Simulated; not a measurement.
## ZrO2 — Zr-91 nuclear quadrupole resonance

Cell: a Materials Project structure (computed, not necessarily an observed phase) whose atoms were relaxed with PBE, the cell held.

Space group Pbca (No. 61); a = 5.5540, b = 9.9822, c = 5.7836 Å.

```csv
site,Wyckoff,site symmetry,x,y,z
Zr,8c,1,0.1474,0.1298,0.9064
O9,8c,1,0.8284,0.0144,0.8451
O11,8c,1,0.4751,0.2320,0.8766
```

One atom of each set is listed.

The numbers come from a DFT calculation (PBE, plane waves and PAW (field gradients read without the response of the frozen cores, which leaves them typically 4 to 6 % off), with spin–orbit coupling, 420 eV cutoff, Γ-centred 5×3×4 k-points, Fermi–Dirac smearing 0.02 eV).

Zr-91: I = 5/2, Q = -176.0 mb (year-2017 value). Static lattice, zero field.

(1) Predict the zero-field Zr-91 lines of each site.

Results:

(1) For I = 5/2 and η = 0 the lines are 3|C_Q|/20 and twice that; η pulls their ratio below 2. At large η the states mix, and weaker lines appear at sums of the main ones; lines under 5 % of the strongest are left out.

| site | atoms | V_zz (10²¹ V/m²) | C_Q (MHz) | η | line frequencies (MHz) |
| --- | --- | --- | --- | --- | --- |
| Zr | 8 | 5.80 | -24.7 | 0.69 | 5.27, 6.87, 12.1 |

Timing: the run behind this (24 atoms in its input) took 8.2 min of wall time on one thread of Intel Xeon Platinum 8259CL (Skylake/Cascade Lake), with a peak memory of 2.5 GiB. Command: `dft run input.yaml --threads 1 --pin off --max-ram 3072MiB --backend cpu --events-out ev --progress --plain --runs-dir out`. The host was shared, and the program was a development build.
